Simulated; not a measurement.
# Cs2AgBiBr6 (Fm-3m): the gap under strain at three levels, part 2 of 4

Wanted: gap changes of Cs2AgBiBr6 (Fm-3m) under several strains (per length; ions relaxed at each).

A semilocal functional, HSE06 and G0W0, plane waves, PAW. Known limits of the many-body steps: not at the basis limit; d shell near the gap, gap tends to lie low; no spin-orbit coupling; coarse k mesh.

So far. Step 4 (Unstrained: G0W0): The gap on the mesh goes from 1.30 eV to 2.29 eV, a correction of +0.99 eV. Between the two edge states, bare exchange in place of the xc potential would open the gap by 6.87 eV, and correlation takes back 5.89 eV. The start differs from the 1.33 eV found before because the density comes from another mesh. Step 5 (Unstrained: HSE06): The gap stands +0.88 eV against PBE.

In doubt: one-shot GW on d or f shells is unsure (steps 8, 12), so the values of those runs are not to be relied on.

### 6. Hydrostatic -2.0 %: relaxing the ions

This step: DFT, PBE, plane waves, PAW; PAW set soft_1.

The cell differs from the one that the last finished run ended in (a 8.123 → 7.961 Å, b 8.123 → 7.961 Å, c 8.123 → 7.961 Å).

input.yaml reads:

```yaml
crystal:
  lattice:
    - [0.0, 5.62926504, 5.62926504]
    - [5.62926504, 0.0, 5.62926504]
    - [5.62926504, 5.62926504, 0.0]
  atoms:
    - { symbol: Cs, position: [0.75, 0.75, 0.75] }
    - { symbol: Cs, position: [0.25, 0.25, 0.25] }
    - { symbol: Ag, position: [0.5, 0.5, 0.5] }
    - { symbol: Bi, position: [0.0, 0.0, 0.0] }
    - { symbol: Br, position: [0.7487506377, 0.2512493623, 0.2512493623] }
    - { symbol: Br, position: [0.2512493623, 0.2512493623, 0.7487506377] }
    - { symbol: Br, position: [0.2512493623, 0.7487506377, 0.7487506377] }
    - { symbol: Br, position: [0.2512493623, 0.7487506377, 0.2512493623] }
    - { symbol: Br, position: [0.7487506377, 0.2512493623, 0.7487506377] }
    - { symbol: Br, position: [0.7487506377, 0.7487506377, 0.2512493623] }
kpoints:
  mp_grid: { grid: [4, 4, 4] }
hamiltonian:
  xc: pbe
  pseudopotentials: { kind: paw, paw: { folder: soft_1 } }
scf:
  occupations: { method: fermi_dirac, width: 0.02 }
relax:
  f_tol: 0.01
```

Run with:

```bash
> dft run input.yaml --threads 3 --pin off --max-ram 92160MiB --backend cuda --events-out ev --progress --plain --runs-dir out --devices 1 --max-vram 13GiB
```

Numbers of over 12 decimals in the logs are rounded to 6 here.

Output:

```text
GPUs: using 1 of 1 available (devices: 1).
[...]
GPU FFT provider: cuFFT
GPU libraries: cuBLAS 13.8.2, cuFFT 12.4.0, cuSOLVER 12.3.4
Crystal: 10 atoms, lattice volume = 356.767 Å³
Basis set: ecut = 420 eV, 6879 PW (Γ), exchange–correlation on 108×108×108 points (8 copies of the dense FFT grid, shifted against one another)
Bands: 57, of which v1, the nominal top of the filled ones, is band 47 counted from 1 (46 counted from 0)
[...]
- { symbol: Cs, position: [0.250000, 0.250000, 0.250000] }
    - { symbol: Ag, position: [0.500000, 0.500000, 0.500000] }
    - { symbol: Bi, position: [0, 0, 0] }
    - { symbol: Br, position: [0.746949, 0.253051, 0.253051] }
    - { symbol: Br, position: [0.253051, 0.253051, 0.746949] }
    - { symbol: Br, position: [0.253051, 0.746949, 0.746949] }
    - { symbol: Br, position: [0.253051, 0.746949, 0.253051] }
    - { symbol: Br, position: [0.746949, 0.253051, 0.746949] }
    - { symbol: Br, position: [0.746949, 0.746949, 0.253051] }
[key lines of the parts left out:]
SCF converged after 2 iterations
Free energy (F): -48042.196780 eV
Fermi energy:    4.979851 eV
```

Elapsed: 13 s, on 1 × NVIDIA H100 80GB HBM3 (shared by 6 runs) with 3 threads of AMD EPYC 7R13 (Zen 3), shared host; peak memory 1 GiB; 20 s of CPU time.

The steps of the relaxation:

```tsv
step	energy less that of the first step (eV)	largest force component (eV/Å)
1	0.0000	0.1887
2	-0.0107	0.0468
3	-0.0114	0.0006
4	-0.0114	0.0006
```

The run keeps the 48 symmetry operations that it works with, so distortions that break them were not tested.

The atoms that moved most (Å):

```tsv
atom	dx	dy	dz	length
Br5	0.020	0.000	0.000	0.020
Br8	0.000	0.020	0.000	0.020
Br6	0.000	0.000	0.020	0.020
Br10	0.000	0.000	-0.020	0.020
Br7	-0.020	0.000	0.000	0.020
Br9	0.000	-0.020	0.000	0.020
```

### 7. Hydrostatic -2.0 %: PBE

input.yaml reads:

```yaml
crystal:
  lattice:
    - [0.0, 5.62926504, 5.62926504]
    - [5.62926504, 0.0, 5.62926504]
    - [5.62926504, 5.62926504, 0.0]
  atoms:
    - { symbol: Cs, position: [0.75, 0.75, 0.75] }
    - { symbol: Cs, position: [0.25, 0.25, 0.25] }
    - { symbol: Ag, position: [0.5, 0.5, 0.5] }
    - { symbol: Bi, position: [0.0, 0.0, 0.0] }
    - { symbol: Br, position: [0.7469490268, 0.2530509732, 0.2530509732] }
    - { symbol: Br, position: [0.2530509732, 0.2530509732, 0.7469490268] }
    - { symbol: Br, position: [0.2530509732, 0.7469490268, 0.7469490268] }
    - { symbol: Br, position: [0.2530509732, 0.7469490268, 0.2530509732] }
    - { symbol: Br, position: [0.7469490268, 0.2530509732, 0.7469490268] }
    - { symbol: Br, position: [0.7469490268, 0.7469490268, 0.2530509732] }
kpoints:
  mp_grid: { grid: [4, 4, 4] }
  band_path:
    path:
      - [0.0, 0.0, 0.0]
      - [0.5, 0.0, 0.5]
      - [0.625, 0.25, 0.625]
      - [0.375, 0.375, 0.75]
      - [0.5, 0.5, 0.5]
      - [0.5, 0.25, 0.75]
      - [0.5, 0.4, 0.6]
    npoints: 1
hamiltonian:
  xc: pbe
  pseudopotentials: { kind: paw, paw: { folder: soft_1 } }
scf:
  occupations: { method: fermi_dirac, width: 0.02 }
  n_extra_bands: 7
output:
  eigenvalues: true
  forces: true
  stress: true
```

Output:

```text
[...]
GPUs: using 1 of 1 available (devices: 1).
[...]
GPU FFT provider: cuFFT
GPU libraries: cuBLAS 13.8.2, cuFFT 12.4.0, cuSOLVER 12.3.4
Crystal: 10 atoms, lattice volume = 356.767 Å³
Basis set: ecut = 420 eV, 6879 PW (Γ), exchange–correlation on 108×108×108 points (8 copies of the dense FFT grid, shifted against one another)
[...]
k-point 0: bands = [... 43 lower, 3.1632, 3.1632, 3.7488, 3.7488, 6.5747, 6.5747, 6.5747, 8.0035, ... 3 higher]
  k-point 1: bands = [... 43 lower, 2.8759, 3.0640, 3.3464, 3.3464, 6.0834, 7.2634, 7.2634, 8.5641, ... 3 higher]
  k-point 2: bands = [... 43 lower, 2.8541, 2.9190, 3.1480, 3.1480, 5.5978, 7.9423, 7.9423, 9.3261, ... 3 higher]
  k-point 7: bands = [... 43 lower, 2.9119, 2.9119, 3.1349, 4.2698, 6.9616, 7.2534, 7.2534, 9.7005, ... 3 higher]
[key lines of the parts left out:]
SCF converged after 9 iterations
Free energy (F): -48042.196780 eV
Fermi energy:    4.979907 eV
P = ⅓ Tr σ = 1.4118 GPa (14.118 kbar)
```

Wall time 8.3 s (1 × NVIDIA H100 80GB HBM3 (shared by 6 runs) with 3 threads); peak memory 1 GiB.

Numbers from this step:

```yaml
pressure: 1.412 GPa
gap: 1.230 eV
valence_top_at: X
conduction_bottom_at: L
least_direct_gap: 2.303 eV
```

The gap is indirect, with the least direct gap 1.07 eV higher.

### 8. Hydrostatic -2.0 %: G0W0

This step: G0W0 on PBE, plane waves, PAW; PAW set soft_1.

input.yaml, the sections that differ from step 7:

```yaml
kpoints:
  mp_grid: { grid: [2, 2, 2] }
scf:
  occupations: { method: fixed }
gw:
  n_empty_bands: 993
  ecut_chi: 110.0
  qp_bands: [v3, c3]
  qp_kpoints: band_edges
  screening: { model: contour_deformation }
# crystal, hamiltonian: as in step 7
# output: removed
```

Output:

```text
GPUs: using 1 of 1 available (devices: 1).
[...]
GPU FFT provider: cuFFT
GPU libraries: cuBLAS 13.8.2, cuFFT 12.4.0, cuSOLVER 12.3.4
Crystal: 10 atoms, lattice volume = 356.767 Å³
Basis set: ecut = 420 eV, 6879 PW (Γ)
Bands: 57, of which v1, the nominal top of the filled ones, is band 47 counted from 1 (46 counted from 0)
Symmetry: 48 space group operations
[...]
k-points: 3 of 8
[...]
1    46      3.1684   -23.0933     3.1515   -19.0569  0.7342     2.2593     2.2835  root
[...]
2    47      4.3875   -24.5474     2.4121   -21.5147  0.7509     3.7586     3.7670  root
     2    48      7.0409   -10.4535    -3.5701   -14.3899  0.7624     7.4104     7.4072  root
     2    49      7.0409   -10.4535    -3.5701   -14.3899  0.7624     7.4104     7.4072  root
     2    50      7.3921   -10.9029    -3.6718   -14.9721  0.7535     7.7942     7.7896  root
[key lines of the parts left out:]
SCF converged after 9 iterations
Free energy (F): -48041.986283 eV
Fermi energy:    4.387530 eV
```

The job ended after 24 s (1 × NVIDIA H100 80GB HBM3 (shared by 6 runs) with 3 threads; peak memory 2 GiB; 35 s of CPU time).

This step gave:

```yaml
bands_summed: 1040
rpa_eps_infinity_on_this_mesh_eigenvalues: 6.076, 6.076, 6.076
plane_waves_in_the_screening_matrix: 941
g0w0_gap_on_the_mesh: 2.126 eV
k_of_the_valence_top: 0, -0.5, -0.5
k_of_the_conduction_bottom: 0, 0, -0.5
starting_gap_on_the_mesh: 1.194 eV
least_direct_g0w0_gap_on_the_computed_points: 3.609 eV
```

The gap on the mesh goes from 1.19 eV to 2.13 eV, a correction of +0.93 eV. Between the two edge states, bare exchange in place of the xc potential would open the gap by 6.83 eV, and correlation takes back 5.90 eV. The start differs from the 1.23 eV found before because the density comes from another mesh.

### 9. Hydrostatic -2.0 %: HSE06

This step: DFT, HSE06, plane waves, PAW; PAW set soft_1.

Changes to input.yaml since step 8:

```diff
@@ -18,4 +18,14 @@
   mp_grid: { grid: [2, 2, 2] }
+  band_path:
+    path:
+      - [0.0, 0.0, 0.0]
+      - [0.5, 0.0, 0.5]
+      - [0.625, 0.25, 0.625]
+      - [0.375, 0.375, 0.75]
+      - [0.5, 0.5, 0.5]
+      - [0.5, 0.25, 0.75]
+      - [0.5, 0.4, 0.6]
+    npoints: 1
 hamiltonian:
-  xc: pbe
+  xc: hse06
   pseudopotentials: { kind: paw, paw: { folder: soft_1 } }
@@ -23,7 +33,4 @@
   occupations: { method: fixed }
-gw:
-  n_empty_bands: 993
-  ecut_chi: 110.0
-  qp_bands: [v3, c3]
-  qp_kpoints: band_edges
-  screening: { model: contour_deformation }
+  n_extra_bands: 7
+output:
+  eigenvalues: true
```

Output:

```text
[...]
GPUs: using 1 of 1 available (devices: 1).
[...]
GPU FFT provider: cuFFT
GPU libraries: cuBLAS 13.8.2, cuFFT 12.4.0, cuSOLVER 12.3.4
Crystal: 10 atoms, lattice volume = 356.767 Å³
Basis set: ecut = 420 eV, 6879 PW (Γ)
Bands: 54, of which v1, the nominal top of the filled ones, is band 47 counted from 1 (46 counted from 0)
Symmetry: 48 space group operations
[...]
k-points: 3 of 8
[...]
Free energy (F): -48070.443522 eV
Frozen-core exchange: fock
[...]
Internal energy: -48070.443522 eV  (E = F + TS)
E sigma→0 (E₀):  -48070.443522 eV
Fermi energy:    3.742538 eV
[...]
--- Band table (eV) ---
  k-point 0: bands = [... 43 lower, 2.3349, 2.3349, 2.9394, 2.9394, 6.7674, 6.7674, 6.7674, 8.3320, ... 3 higher]
  k-point 1: bands = [... 43 lower, 2.0333, 2.2964, 2.2964, 2.3190, 5.8261, 8.1636, 8.1636, 9.6855, ... 3 higher]
  k-point 2: bands = [... 43 lower, 1.8709, 2.3195, 2.9325, 3.7425, 7.2687, 7.2687, 7.6399, 9.5054, ... 3 higher]
```

Wall time 23 s (1 × NVIDIA H100 80GB HBM3 (shared by 6 runs) with 3 threads); peak memory 1.3 GiB.

Numbers from this step:

- gap: 2.084 eV
- valence top at: X
- conduction bottom at: L
- least direct gap: 3.202 eV

The gap stands +0.85 eV against PBE.

### 10. Hydrostatic +3.0 %: relaxing the ions

This step: DFT, PBE, plane waves, PAW; PAW set soft_1.

The cell differs from the one that the last finished run ended in (a 7.961 → 8.367 Å, b 7.961 → 8.367 Å, c 7.961 → 8.367 Å).

input.yaml reads:

```yaml
crystal:
  lattice:
    - [0.0, 5.91647244, 5.91647244]
    - [5.91647244, 0.0, 5.91647244]
    - [5.91647244, 5.91647244, 0.0]
  atoms:
    - { symbol: Cs, position: [0.75, 0.75, 0.75] }
    - { symbol: Cs, position: [0.25, 0.25, 0.25] }
    - { symbol: Ag, position: [0.5, 0.5, 0.5] }
    - { symbol: Bi, position: [0.0, 0.0, 0.0] }
    - { symbol: Br, position: [0.7487506377, 0.2512493623, 0.2512493623] }
    - { symbol: Br, position: [0.2512493623, 0.2512493623, 0.7487506377] }
    - { symbol: Br, position: [0.2512493623, 0.7487506377, 0.7487506377] }
    - { symbol: Br, position: [0.2512493623, 0.7487506377, 0.2512493623] }
    - { symbol: Br, position: [0.7487506377, 0.2512493623, 0.7487506377] }
    - { symbol: Br, position: [0.7487506377, 0.7487506377, 0.2512493623] }
kpoints:
  mp_grid: { grid: [4, 4, 4] }
hamiltonian:
  xc: pbe
  pseudopotentials: { kind: paw, paw: { folder: soft_1 } }
scf:
  occupations: { method: fermi_dirac, width: 0.02 }
relax:
  f_tol: 0.01
output:
  write_density: true
  write_potential: true
  elf: true
  volumetric_format: npy
```

Output:

```text
GPUs: using 1 of 1 available (devices: 1).
[...]
GPU FFT provider: cuFFT
GPU libraries: cuBLAS 13.8.2, cuFFT 12.4.0, cuSOLVER 12.3.4
Crystal: 10 atoms, lattice volume = 414.208 Å³
Basis set: ecut = 420 eV, 7991 PW (Γ), exchange–correlation on 120×120×120 points (8 copies of the dense FFT grid, shifted against one another)
Bands: 57, of which v1, the nominal top of the filled ones, is band 47 counted from 1 (46 counted from 0)
[...]
- { symbol: Cs, position: [0.25, 0.25, 0.25] }
    - { symbol: Ag, position: [0.5, 0.5, 0.5] }
    - { symbol: Bi, position: [2.345618601041664e-19, 0, 0] }
    - { symbol: Br, position: [0.752361, 0.247639, 0.247639] }
    - { symbol: Br, position: [0.247639, 0.247639, 0.752361] }
    - { symbol: Br, position: [0.247639, 0.752361, 0.752361] }
    - { symbol: Br, position: [0.247639, 0.752361, 0.247639] }
    - { symbol: Br, position: [0.752361, 0.247639, 0.752361] }
    - { symbol: Br, position: [0.752361, 0.752361, 0.247639] }
[key lines of the parts left out:]
SCF converged after 2 iterations
Free energy (F): -48042.106267 eV
Fermi energy:    3.256002 eV
```

Wall time 12 s (1 × NVIDIA H100 80GB HBM3 (shared by 6 runs) with 3 threads); peak memory 1.1 GiB; 19 s of CPU time.

Relaxation path:

```tsv
step	energy less that of the first step (eV)	largest force component (eV/Å)
1	0.0000	0.2329
2	-0.0281	0.0645
3	-0.0303	0.0004
4	-0.0303	0.0004
```

The run keeps the 48 symmetry operations that it works with, so distortions that break them were not tested.

The atoms that moved most (Å):

```tsv
atom	dx	dy	dz	length
Br7	0.043	0.000	0.000	0.043
Br9	0.000	0.043	0.000	0.043
Br10	0.000	0.000	0.043	0.043
Br6	0.000	0.000	-0.043	0.043
Br5	-0.043	0.000	0.000	0.043
Br8	0.000	-0.043	0.000	0.043
```

Final coordinates:

```cif
data_structure
_symmetry_space_group_name_H-M 'P 1'
_symmetry_Int_Tables_number 1
_cell_length_a 8.3672
_cell_length_b 8.3672
_cell_length_c 8.3672
_cell_angle_alpha 60.000
_cell_angle_beta 60.000
_cell_angle_gamma 60.000
_cell_volume 414.21
loop_
_atom_site_label
_atom_site_type_symbol
_atom_site_fract_x
_atom_site_fract_y
_atom_site_fract_z
_atom_site_occupancy
Cs1 Cs 0.75000 0.75000 0.75000 1
Cs2 Cs 0.25000 0.25000 0.25000 1
Ag3 Ag 0.50000 0.50000 0.50000 1
Bi4 Bi 0.00000 0.00000 0.00000 1
Br5 Br 0.75236 0.24764 0.24764 1
Br6 Br 0.24764 0.24764 0.75236 1
Br7 Br 0.24764 0.75236 0.75236 1
Br8 Br 0.24764 0.75236 0.24764 1
Br9 Br 0.75236 0.24764 0.75236 1
Br10 Br 0.75236 0.75236 0.24764 1
```

### 11. Hydrostatic +3.0 %: PBE

input.yaml reads:

```yaml
crystal:
  lattice:
    - [0.0, 5.91647244, 5.91647244]
    - [5.91647244, 0.0, 5.91647244]
    - [5.91647244, 5.91647244, 0.0]
  atoms:
    - { symbol: Cs, position: [0.75, 0.75, 0.75] }
    - { symbol: Cs, position: [0.25, 0.25, 0.25] }
    - { symbol: Ag, position: [0.5, 0.5, 0.5] }
    - { symbol: Bi, position: [0.0, 0.0, 0.0] }
    - { symbol: Br, position: [0.7523611006, 0.2476388994, 0.2476388994] }
    - { symbol: Br, position: [0.2476388994, 0.2476388994, 0.7523611006] }
    - { symbol: Br, position: [0.2476388994, 0.7523611006, 0.7523611006] }
    - { symbol: Br, position: [0.2476388994, 0.7523611006, 0.2476388994] }
    - { symbol: Br, position: [0.7523611006, 0.2476388994, 0.7523611006] }
    - { symbol: Br, position: [0.7523611006, 0.7523611006, 0.2476388994] }
kpoints:
  mp_grid: { grid: [4, 4, 4] }
  band_path:
    path:
      - [0.0, 0.0, 0.0]
      - [0.5, 0.0, 0.5]
      - [0.625, 0.25, 0.625]
      - [0.375, 0.375, 0.75]
      - [0.5, 0.5, 0.5]
      - [0.5, 0.25, 0.75]
      - [0.5, 0.4, 0.6]
    npoints: 1
hamiltonian:
  xc: pbe
  pseudopotentials: { kind: paw, paw: { folder: soft_1 } }
scf:
  occupations: { method: fermi_dirac, width: 0.02 }
  n_extra_bands: 7
output:
  eigenvalues: true
  forces: true
  stress: true
```

Output:

```text
[...]
GPUs: using 1 of 1 available (devices: 1).
[...]
GPU FFT provider: cuFFT
GPU libraries: cuBLAS 13.8.2, cuFFT 12.4.0, cuSOLVER 12.3.4
Crystal: 10 atoms, lattice volume = 414.208 Å³
Basis set: ecut = 420 eV, 7991 PW (Γ), exchange–correlation on 120×120×120 points (8 copies of the dense FFT grid, shifted against one another)
[...]
k-point 0: bands = [... 43 lower, 1.8457, 1.8457, 2.0228, 2.0228, 5.0748, 5.0748, 5.0748, 6.2321, ... 3 higher]
  k-point 1: bands = [... 43 lower, 1.5802, 1.7740, 1.8263, 1.8263, 4.4871, 5.5613, 5.5613, 6.8388, ... 3 higher]
  k-point 2: bands = [... 43 lower, 1.6149, 1.6365, 1.7084, 1.7084, 3.9981, 6.0533, 6.0533, 7.6663, ... 3 higher]
  k-point 7: bands = [... 43 lower, 1.6436, 1.6592, 1.6592, 2.4473, 5.0975, 5.5656, 5.5656, 7.2872, ... 3 higher]
[key lines of the parts left out:]
SCF converged after 9 iterations
Free energy (F): -48042.106267 eV
Fermi energy:    3.256031 eV
P = ⅓ Tr σ = -1.4186 GPa (-14.186 kbar)
```

It took 11 s on 1 × NVIDIA H100 80GB HBM3 (shared by 6 runs) with 3 threads; peak memory 1.1 GiB; 12 s of CPU time.

This step gave:

```
pressure             : -1.419 GPa
gap                  : 1.479 eV
valence top at       : X
conduction bottom at : L
least direct gap     : 2.267 eV
```

The gap is indirect, with the least direct gap 0.79 eV higher.

### 12. Hydrostatic +3.0 %: G0W0

This step: G0W0 on PBE, plane waves, PAW; PAW set soft_1.

input.yaml, the sections that differ from step 11:

```yaml
kpoints:
  mp_grid: { grid: [2, 2, 2] }
scf:
  occupations: { method: fixed }
gw:
  n_empty_bands: 993
  ecut_chi: 110.0
  qp_bands: [v3, c3]
  qp_kpoints: band_edges
  screening: { model: contour_deformation }
# crystal, hamiltonian: as in step 11
# output: removed
```

Output:

```text
GPUs: using 1 of 1 available (devices: 1).
[...]
GPU FFT provider: cuFFT
GPU libraries: cuBLAS 13.8.2, cuFFT 12.4.0, cuSOLVER 12.3.4
Crystal: 10 atoms, lattice volume = 414.208 Å³
Basis set: ecut = 420 eV, 7991 PW (Γ)
Bands: 57, of which v1, the nominal top of the filled ones, is band 47 counted from 1 (46 counted from 0)
Symmetry: 48 space group operations
[...]
k-points: 3 of 8
[...]
1    46      1.7204   -21.3562     3.0155   -17.3506  0.7221     0.6931     0.7302  root
[...]
2    47      2.5274   -23.5720     2.4087   -20.4458  0.7389     1.7959     1.8098  root
     2    48      5.4142   -10.1910    -3.4196   -14.0369  0.7544     5.8455     5.8405  root
     2    49      5.4142   -10.1910    -3.4196   -14.0369  0.7544     5.8455     5.8405  root
     2    50      5.6785   -10.7129    -3.4987   -14.6687  0.7465     6.1423     6.1356  root
[key lines of the parts left out:]
SCF converged after 9 iterations
Free energy (F): -48041.982992 eV
Fermi energy:    2.527353 eV
```

It took 16 s on 1 × NVIDIA H100 80GB HBM3 (shared by 6 runs) with 3 threads; peak memory 2.3 GiB.

Numbers from this step:

```
bands summed                                 : 1040
RPA ε∞ on this mesh (eigenvalues)            : 4.928, 4.928, 4.928
plane waves in the screening matrix          : 1067
G0W0 gap on the mesh                         : 2.534 eV
k of the valence top                         : 0, -0.5, -0.5
k of the conduction bottom                   : 0, 0, -0.5
starting gap on the mesh                     : 1.458 eV
least direct G0W0 gap on the computed points : 3.613 eV
```

The gap on the mesh goes from 1.46 eV to 2.53 eV, a correction of +1.08 eV. Between the two edge states, bare exchange in place of the xc potential would open the gap by 6.89 eV, and correlation takes back 5.81 eV. The start differs from the 1.48 eV found before because the density comes from another mesh.

[end of part 2 of 4]

[Paths, hosts, dates, memory and timing lines, banners, echoed tables and standing remarks are left out of the program output.]

[Logs are printed without paths, hosts, clocks, repeated set-up lines and the standing remarks that a program may print on its own settings, such as how far it seeks lower states.]

[Runs of the session that timed out or met a known fault of the program may be left out.]

[Cells called generated may have been cut or substituted from an entry of the Crystallography Open Database or the Materials Project.]

[Hosts, paths, dates, database ids (printed as entryN), source tags and the programs' standing remarks are cut or masked in the printed files.]
